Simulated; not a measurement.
## GaHg: stable or not

The structure comes from a generated guess, relaxed at this level; another structure or a mixture of phases may lie lower.

All numbers below come from an electronic-structure code, DFT PBE, scalar-relativistic, plane waves, PAW. Settings of the last relaxation (2-atom cell): 420 eV, 16×16×16 k points, Gaussian smearing of 0.10 eV, no spin polarisation.

```
CELL_PARAMETERS angstrom
0.00000 2.89692 2.89692
2.89692 0.00000 2.89692
2.89692 2.89692 0.00000
ATOMIC_POSITIONS crystal
Ga 0.00000 0.00000 0.00000
Hg 0.50000 0.50000 0.50000
```

Formation energies are uncorrected and refer to the elements' standard structures at the same level. The references include crystalline Hg.

Task: These tests were run: energy against the elements; phonons at Γ. What do they show?

Result:

| test | result |
| --- | --- |
| energy against the elements | +0.08 eV/atom |
| phonons at Γ | lowest optical mode 98 cm⁻¹ |

It fails one test: energy against the elements. It may still be a metastable minimum.

Spin–orbit coupling, which can matter for Hg, is left out. The run for the phonons used a 16×16×16 k mesh and Fermi–Dirac smearing of 0.15 eV.

Wall-clock times, where recorded: PBE single point (2 atoms), 0.54 s; PBE cell relaxation (2 runs, 2 atoms), 10 to 22 s each; PBE phonon run, 46 s. They ran on one thread of Intel Xeon 6975P-C (Granite Rapids). Each time covers all that its run computed. The hosts were shared, so the times are rough. The program was a development build.
